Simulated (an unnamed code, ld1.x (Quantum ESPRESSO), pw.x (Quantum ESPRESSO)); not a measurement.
# Fe (Z = 26): does the RRKJ potential hold in the solid?

ld1.x (Quantum ESPRESSO) 7.5 input, shortened:

```
&input
   title='Fe', zed=26., rel=1, dft='PBESOL', iswitch=3,
   config='[Ar] 3d6 4s2 4p0'
 /
 &inputp
   pseudotype=2, tm=.false., lloc=0,
   nlcc=.false.
 /
3
4P  2  1   0.00   0.00  2.60  2.60  0.0
3D  3  2   6.00   0.00  1.70  1.70  0.0
4S  1  0   2.00   0.00  1.75  1.75  0.0
 &test
   configts(1)='3d6 4s2 4p0'
 /
```

Crystal test: bcc Fe in pw.x 7.5, no spin, 17³ k-points, Fermi–Dirac smearing 0.01 Ry, cutoffs 110/440 Ry. The reference is all-electron LAPW (unnamed code) with the same functional, mesh and smearing; V0 and B0 come from Birch–Murnaghan fits to the pressures at five volumes. Errors are pseudo minus all-electron; Δ is the rms difference of the E(V) curves that follow from these fits, minima aligned, over ±6 % about the mean V0. Mesh and smearing are coarse, so the numbers serve the comparison and aren't converged zero-temperature values; the lattice is a test structure that the element need not adopt. Spin polarisation and strong correlation are left out, which matters for this element.

All-electron: a0 = 2.728 Å (V0 = 10.15 Å³/atom), B0 = 292.0 GPa.

How far does the potential miss the all-electron equation of state?

mean pressure error (GPa): +19.51. The pressure does not cross zero within the volumes sampled, so no fit is given. The largest radius (2.60 bohr) exceeds half the bond length (2.23 bohr), so the spheres overlap, which is one possible source of error among others. This is a poor potential for the solid. Atomic configuration tests: 1 of 7 tests not solved or not reliable.

| V (Å³/atom) | P all-electron (GPa) | P pseudo (GPa) |
| --- | --- | --- |
| 9.636 | 17.18 | 40.23 |
| 9.889 | 8.13 | 29.22 |
| 10.143 | 0.26 | 19.60 |
| 10.397 | -6.58 | 11.18 |
| 10.650 | -12.53 | 3.80 |

At the middle volume, how do free energy and pressure move when the wave cutoff is lowered (ecutrho kept at four times it)?

```csv
cutoff (Ry),shift of F (meV/atom),shift of P (GPa)
50,+1322.3,-185.81
66,+58.9,+0.36
88,+4.9,-0.53
```

The run at the middle volume (165 k-points, 6 iterations) took about 20 s on one core of a shared host (Neoverse-V1, 32 threads, 247 GiB, load 11).
